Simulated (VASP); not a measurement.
Crystal: ReSe2.

```
Re Se
1.0
     3.28650   -2.01469    0.00000
     3.28650    2.01469    0.00000
    -0.00324    0.00000    4.63466
Re Se
1 2
Cartesian
  0.0000 0.0000 0.0000
  4.5206 0.0000 1.3390
  2.0491 0.0000 3.2957
```

The cell comes from a database or a generator and needn't be the stable form of this composition.

Program: VASP 6.6.1. Alike in all runs: task single point; level PBE; potentials or basis VASP PAW PBE potentials, release 64 (Re, Se); cell as given; k mesh 6 × 6 × 4; cutoff (eV) 520; smearing gaussian 0.05 eV.

Order these runs on this cell by their pressure, lowest first.
A. spin collinear, zero start
B. spin collinear, ferromagnetic start
C. spin collinear, ferromagnetic start; fixed moment (μB) 3

A (-3.7 GPa), B (-0.8 GPa), C (3.5 GPa).

Caveats: the moment is held away from its start (some runs); the total moment is fixed, so each spin has its own Fermi level (some runs).

Run times: 3 timed runs behind this (PBE single point; inputs of 3 atoms) took 2.8 to 3.5 min of wall time each, on one MPI rank of Intel Xeon Platinum 8259CL (Skylake/Cascade Lake). Launch command: `mpirun -np 1 vasp_std > vasp.out`. The hosts were shared, so the times are rough.
